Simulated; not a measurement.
**ZrS (element-swapped structure): how the settings move a single-point run**

Aim: see which settings change the result for ZrS (element-swapped structure), by how much, and at what cost.

Program: an electronic-structure code. Level of theory: reference: DFT PBE, plane waves, PAW, scalar-relativistic, no spin polarisation. These are calculated values, not measurements.

1 further run of the same task is left out (it didn't finish).

## 1. The system as given

It takes space group P6_3mc (No. 186, hexagonal). Conventional cell: a = 3.869 Å, b = 3.869 Å, c = 6.344 Å, α = 90.00°, β = 90.00°, γ = 120.00°. Zr (site symmetry 3m) is surrounded by 4 S at 2.37 to 2.38 Å. S (site symmetry 3m) has 4 Zr at 2.37 to 2.38 Å as nearest neighbours.

Coordinates:

```cif
data_structure
_symmetry_space_group_name_H-M 'P 1'
_symmetry_Int_Tables_number 1
_cell_length_a 3.8692
_cell_length_b 3.8692
_cell_length_c 6.3440
_cell_angle_alpha 90.000
_cell_angle_beta 90.000
_cell_angle_gamma 60.000
_cell_volume 82.25
loop_
_atom_site_label
_atom_site_type_symbol
_atom_site_fract_x
_atom_site_fract_y
_atom_site_fract_z
_atom_site_occupancy
Zr1 Zr 0.33333 0.33333 0.00000 1
Zr2 Zr 0.66667 0.66667 0.50000 1
S1 S 0.33333 0.33333 0.37500 1
S2 S 0.66667 0.66667 0.87500 1
```

## 2. The reference run

Input file input.yaml:

```yaml
crystal:
  lattice:
    - [1.93462, 3.350854, 0.0]
    - [-1.93462, 3.350854, 0.0]
    - [0.0, 0.0, 6.344012]
  atoms:
    - { symbol: Zr, position: [0.33333, 0.33334, 0.0] }
    - { symbol: Zr, position: [0.66666, 0.66667, 0.5] }
    - { symbol: S, position: [0.33333, 0.33334, 0.375] }
    - { symbol: S, position: [0.66666, 0.66667, 0.875] }
  symmetry: { tolerance: 0.0003 }
kpoints:
  mp_grid: { grid: [5, 5, 3], shift: [0, 0, 0] }
magnetization:
  spin_polarized: false
scf:
  occupations: { method: fermi_dirac }
hamiltonian:
  pseudopotentials: { kind: paw }
  xc: pbe
basis:
  ecutwfc: 420
output:
  forces: true
  stress: true
  eigenvalues: true
  write_density: true
  write_potential: true
  elf: true
  volumetric_format: npy
```

Launch:

```bash
dft run input.yaml --threads 1 --pin off --max-ram 2560MiB --backend cpu --events-out ev --progress --plain --runs-dir out
```

What it wrote, shortened:

```text
Warning: the atoms were moved onto the symmetric positions of the space group found under crystal.symmetry.tolerance 3.0e-4 (fractional; no operation is sought that the atoms, as they stand in a round, miss by more than twice it, and no atom is moved by as much as it), and the run uses [...]
Warning: RAYON_NUM_THREADS=1 ignored (pool sized by the plan → 1); use --threads N
[...]
Pseudopotentials: kind: paw
Pseudopotential: Zr, paw, valence charge 12, recommended cutoff 420 eV (normal), Zr.paw
Pseudopotential: S, paw, valence charge 6, recommended cutoff 420 eV (normal), S.paw
Functional definition: PBE
[...]
Crystal: 4 atoms, lattice volume = 82.252 Å³
Basis set: ecut = 420 eV, 1641 PW (Γ), exchange–correlation on 54×54×90 points (8 copies of the dense FFT grid, shifted against one another)
Bands: 22, of which v1, the nominal top of the filled ones, is band 18 counted from 1 (17 counted from 0)
Symmetry: 12 space group operations
Space group: P63mc (ITA 186), of the structure as read, at distance tolerance 1.3e-3 Å
k-points: 10 of 75 (time reversal used)
[...]
SCF iter   1: F=—  HF=-10175.041196 eV  |F-HF|=—  |Δ(HF+E_count)|=         —  Δρ=3.69e-3  dr2=1.06e-2  ethr=1.77e-3  ⟨swp⟩=5.3  Hψ=1008  notcnv=0
[...]
SCF iter   6: F=-10175.038890 eV  HF=-10175.038890 eV  |F-HF|=1.83e-8  |Δ(HF+E_count)|=   8.98e-7  Δρ=6.32e-6  dr2=3.21e-8  ethr=2.78e-10  ⟨swp⟩=10.0  Hψ=1650  notcnv=0
[...]
SCF converged after 6 iterations
Free energy (F): -10175.038890 eV
[...]
E sigma→0 (E₀):  -10174.986082 eV
Entropy (-TS):   -0.105616 eV (-26.404 meV/atom)
Fermi energy:    12.017822 eV
[...]
--- Forces (eV/Å), atoms counted from 1 ---
  atom   1  Zr     0.00000000     0.00000000     0.66902006
  atom   2  Zr     0.00000000     0.00000000     0.66902006
  atom   3  S      0.00000000     0.00000000    -0.66910637
  atom   4  S      0.00000000     0.00000000    -0.66910637
[...]
--- Stress (GPa, compression-positive) ---
       17.710235      -0.000000      -0.000000
       -0.000000      17.710235       0.000000
       -0.000000      -0.000000      17.490185
  P = ⅓ Tr σ = 17.6369 GPa (176.369 kbar)
--- Band table (eV; the first three rows and the last of 10) ---
  k-point 0: bands = ["-37.2514", "-37.2339", "-15.6607", "-15.4026", "-15.4026", "-15.3750", "-15.3659", "-15.3659", "-3.1535", "-2.3569", "5.9571", "6.3372", "6.3372", "6.3727", "6.7824", "6.7824", "11.6053", "11.6053", "12.6109", "12.9316", "13.2486", "13.2486"]
[...]
```

Wall time 5.8 s (1 thread, shared host); peak memory 0.36 GiB.

## 3. Variant: xc revpbe

Edit input.yaml of step 2 so:

```diff
@@ -19,3 +19,3 @@
   pseudopotentials: { kind: paw }
-  xc: pbe
+  xc: revpbe
 basis:
@@ -26,5 +26 @@
   eigenvalues: true
-  write_density: true
-  write_potential: true
-  elf: true
-  volumetric_format: npy
```

Launch:

```bash
dft run input.yaml --threads 1 --pin off --max-ram 2560MiB --backend cpu --events-out ev --progress --plain --runs-dir out
```

What it wrote, shortened:

```text
Warning: the atoms were moved onto the symmetric positions of the space group found under crystal.symmetry.tolerance 3.0e-4 (fractional; no operation is sought that the atoms, as they stand in a round, miss by more than twice it, and no atom is moved by as much as it), and the run uses [...]
Warning: RAYON_NUM_THREADS=1 ignored (pool sized by the plan → 1); use --threads N
[...]
Pseudopotentials: kind: paw
Pseudopotential: Zr, paw, valence charge 12, recommended cutoff 420 eV (normal), Zr.paw
Pseudopotential: S, paw, valence charge 6, recommended cutoff 420 eV (normal), S.paw
Functional definition: revPBE
[...]
Crystal: 4 atoms, lattice volume = 82.252 Å³
Basis set: ecut = 420 eV, 1641 PW (Γ), exchange–correlation on 54×54×90 points (8 copies of the dense FFT grid, shifted against one another)
Bands: 22, of which v1, the nominal top of the filled ones, is band 18 counted from 1 (17 counted from 0)
Symmetry: 12 space group operations
Space group: P63mc (ITA 186), of the structure as read, at distance tolerance 1.3e-3 Å
k-points: 10 of 75 (time reversal used)
[...]
SCF iter   1: F=—  HF=-10189.534375 eV  |F-HF|=—  |Δ(HF+E_count)|=         —  Δρ=4.02e-3  dr2=1.18e-2  ethr=1.77e-3  ⟨swp⟩=5.3  Hψ=1009  notcnv=0
[...]
SCF iter   6: F=-10189.533457 eV  HF=-10189.533457 eV  |F-HF|=3.92e-8  |Δ(HF+E_count)|=   1.65e-6  Δρ=7.66e-6  dr2=3.98e-8  ethr=2.78e-10  ⟨swp⟩=3.0  Hψ=950  notcnv=0
[...]
SCF converged after 6 iterations
Free energy (F): -10189.533457 eV
[...]
E sigma→0 (E₀):  -10189.480653 eV
Entropy (-TS):   -0.105608 eV (-26.402 meV/atom)
Fermi energy:    12.100063 eV
[...]
--- Forces (eV/Å), atoms counted from 1 ---
  atom   1  Zr     0.00000000     0.00000000     0.67195901
  atom   2  Zr     0.00000000    -0.00000000     0.67195901
  atom   3  S     -0.00000000    -0.00000000    -0.67204212
  atom   4  S      0.00000000     0.00000000    -0.67204212
[...]
--- Stress (GPa, compression-positive) ---
       19.289107      -0.000000      -0.000000
       -0.000000      19.289107       0.000000
       -0.000000      -0.000000      19.089975
  P = ⅓ Tr σ = 19.2227 GPa (192.227 kbar)
--- Band table (eV; the first three rows and the last of 10) ---
[... band rows left out ...]
[...]
```

Wall time 4.2 s (1 thread, shared host); peak memory 0.35 GiB.

A change of functional puts the total energy on another scale; the pressure goes from 17.6 to 19.2 GPa. At this fixed cell a higher pressure means that this functional prefers a larger volume than the reference.

## 4. Changed: chi_scale 0.3

Edit input.yaml of step 2 so:

```diff
@@ -17,2 +17,3 @@
   occupations: { method: fermi_dirac }
+  initial_density: { chi_scale: 0.3 }
 hamiltonian:
@@ -26,5 +27 @@
   eigenvalues: true
-  write_density: true
-  write_potential: true
-  elf: true
-  volumetric_format: npy
```

Launch:

```bash
dft run input.yaml --threads 1 --pin off --max-ram 2560MiB --backend cpu --events-out ev --progress --plain --runs-dir out
```

What it wrote, shortened:

```text
Warning: the atoms were moved onto the symmetric positions of the space group found under crystal.symmetry.tolerance 3.0e-4 (fractional; no operation is sought that the atoms, as they stand in a round, miss by more than twice it, and no atom is moved by as much as it), and the run uses [...]
Warning: RAYON_NUM_THREADS=1 ignored (pool sized by the plan → 1); use --threads N
[...]
Pseudopotentials: kind: paw
Pseudopotential: Zr, paw, valence charge 12, recommended cutoff 420 eV (normal), Zr.paw
Pseudopotential: S, paw, valence charge 6, recommended cutoff 420 eV (normal), S.paw
Functional definition: PBE
[...]
Crystal: 4 atoms, lattice volume = 82.252 Å³
Basis set: ecut = 420 eV, 1641 PW (Γ), exchange–correlation on 54×54×90 points (8 copies of the dense FFT grid, shifted against one another)
Bands: 22, of which v1, the nominal top of the filled ones, is band 18 counted from 1 (17 counted from 0)
Symmetry: 12 space group operations
Space group: P63mc (ITA 186), of the structure as read, at distance tolerance 1.3e-3 Å
k-points: 10 of 75 (time reversal used)
[...]
SCF iter   1: F=—  HF=-10180.321138 eV  |F-HF|=—  |Δ(HF+E_count)|=         —  Δρ=1.15e-1  dr2=1.90e1  ethr=3.10e-3  ⟨swp⟩=5.1  Hψ=978  notcnv=0
[...]
SCF iter   9: F=-10175.038890 eV  HF=-10175.038890 eV  |F-HF|=2.36e-10  |Δ(HF+E_count)|=   5.95e-9  Δρ=2.22e-6  dr2=4.84e-9  ethr=2.78e-10  ⟨swp⟩=4.0  Hψ=727  notcnv=0
[...]
SCF converged after 9 iterations
Free energy (F): -10175.038890 eV
[...]
E sigma→0 (E₀):  -10174.986082 eV
Entropy (-TS):   -0.105616 eV (-26.404 meV/atom)
Fermi energy:    12.017790 eV
[...]
--- Forces (eV/Å), atoms counted from 1 ---
  atom   1  Zr     0.00000000    -0.00000000     0.66908335
  atom   2  Zr    -0.00000000     0.00000000     0.66908335
  atom   3  S      0.00000000     0.00000000    -0.66911026
  atom   4  S      0.00000000     0.00000000    -0.66911026
[...]
--- Stress (GPa, compression-positive) ---
       17.710463      -0.000000      -0.000000
       -0.000000      17.710463       0.000000
       -0.000000      -0.000000      17.490119
  P = ⅓ Tr σ = 17.6370 GPa (176.370 kbar)
--- Band table (eV; the first three rows and the last of 10) ---
[... band rows left out ...]
[...]
```

It took 5.9 s on 1 thread, shared host; peak memory 0.33 GiB.

With the changed start the energy agrees within 0.5 meV/atom.

## 5. Changing settings: dispersion d4

Edit input.yaml of step 2 so:

```diff
@@ -20,2 +20,3 @@
   xc: pbe
+  dispersion: d4
 basis:
@@ -26,5 +27 @@
   eigenvalues: true
-  write_density: true
-  write_potential: true
-  elf: true
-  volumetric_format: npy
```

Launch:

```bash
dft run input.yaml --threads 1 --pin off --max-ram 2560MiB --backend cpu --events-out ev --progress --plain --runs-dir out
```

What it wrote, shortened:

```text
Warning: the atoms were moved onto the symmetric positions of the space group found under crystal.symmetry.tolerance 3.0e-4 (fractional; no operation is sought that the atoms, as they stand in a round, miss by more than twice it, and no atom is moved by as much as it), and the run uses [...]
Warning: RAYON_NUM_THREADS=1 ignored (pool sized by the plan → 1); use --threads N
[...]
Pseudopotentials: kind: paw
Pseudopotential: Zr, paw, valence charge 12, recommended cutoff 420 eV (normal), Zr.paw
Pseudopotential: S, paw, valence charge 6, recommended cutoff 420 eV (normal), S.paw
Functional definition: PBE
[...]
Crystal: 4 atoms, lattice volume = 82.252 Å³
Basis set: ecut = 420 eV, 1641 PW (Γ), exchange–correlation on 54×54×90 points (8 copies of the dense FFT grid, shifted against one another)
Bands: 22, of which v1, the nominal top of the filled ones, is band 18 counted from 1 (17 counted from 0)
Symmetry: 12 space group operations
Space group: P63mc (ITA 186), of the structure as read, at distance tolerance 1.3e-3 Å
k-points: 10 of 75 (time reversal used)
[...]
SCF iter   1: F=—  HF=-10176.217442 eV  |F-HF|=—  |Δ(HF+E_count)|=         —  Δρ=3.69e-3  dr2=1.06e-2  ethr=1.77e-3  ⟨swp⟩=5.3  Hψ=1008  notcnv=0
[...]
SCF iter   6: F=-10176.215136 eV  HF=-10176.215136 eV  |F-HF|=1.83e-8  |Δ(HF+E_count)|=   8.98e-7  Δρ=6.32e-6  dr2=3.21e-8  ethr=2.78e-10  ⟨swp⟩=6.0  Hψ=1018  notcnv=0
[...]
SCF converged after 6 iterations
Free energy (F): -10176.215136 eV
[...]
E sigma→0 (E₀):  -10176.162328 eV
Entropy (-TS):   -0.105616 eV (-26.404 meV/atom)
Fermi energy:    12.017822 eV
[...]
--- Forces (eV/Å), atoms counted from 1 ---
  atom   1  Zr     0.00000000     0.00000000     0.67205396
  atom   2  Zr    -0.00000000    -0.00000000     0.67205396
  atom   3  S      0.00000000     0.00000000    -0.67213970
  atom   4  S      0.00000000    -0.00000000    -0.67213970
[...]
--- Stress (GPa, compression-positive) ---
       15.166409      -0.000000      -0.000000
       -0.000000      15.166409      -0.000000
       -0.000000      -0.000000      14.994999
  P = ⅓ Tr σ = 15.1093 GPa (151.093 kbar)
--- Band table (eV; the first three rows and the last of 10) ---
[... band rows left out ...]
[...]
```

It took 5.3 s on 1 thread, shared host; peak memory 0.35 GiB.

The energy moves by -294.1 meV/atom, nearly all of it the dispersion term itself (-294.1 meV/atom); that offset belongs to the model and is no gain or loss of stability; the pressure goes from 17.6 to 15.1 GPa.

## 6. All runs together

```tsv
run	ending	energy change	pressure (GPa)	gap (eV)	force (eV/Å)	cycles	time
reference	converged	0	17.6	0.00	0.67	6	5.8 s
1: xc revpbe	converged	not comparable	19.2	0.00	0.67	6	4.2 s
2: chi_scale 0.3	converged	0.0 meV/atom	17.6	0.00	0.67	9	5.9 s
3: dispersion d4	converged	-294.1 meV/atom (offset of the dispersion model)	15.1	0.00	0.67	6	5.3 s
```

Times don't compare one to one where runs were asked for different outputs or read a saved state (see the inputs); cycles may leave out searches for a lower state.

Residual by cycle in the longest SCF loop of each run; runs are numbered as in the table. The quantity is the density residual dr2, in eV.

```tsv
cycle	reference	run 1	run 2	run 3
1	0.0106	0.0118	19	0.0106
2	0.00445	0.0048	3.51	0.00445
3	3.1e-4	4.3e-4	0.11	3.1e-4
4	3.0e-5	4.4e-5	0.00889	3.0e-5
5	8.6e-7	1.1e-6	4.5e-4	8.6e-7
6	3.2e-8	4.0e-8	2.5e-5	3.2e-8
7	-	-	7.8e-7	-
8	-	-	1.1e-7	-
9	-	-	4.8e-9	-
```

What this shows: «chi_scale 0.3» leaves the energy as it was. The pressure spans 15.1 to 19.2 GPa over the reference and the converged variants. The structure is not at rest: the sound run finds 18 GPa, so these are no properties of the relaxed crystal. 

The reference is no final answer either: its mesh is coarse for a cell with so small a gap or none; the structure is made up and not relaxed.
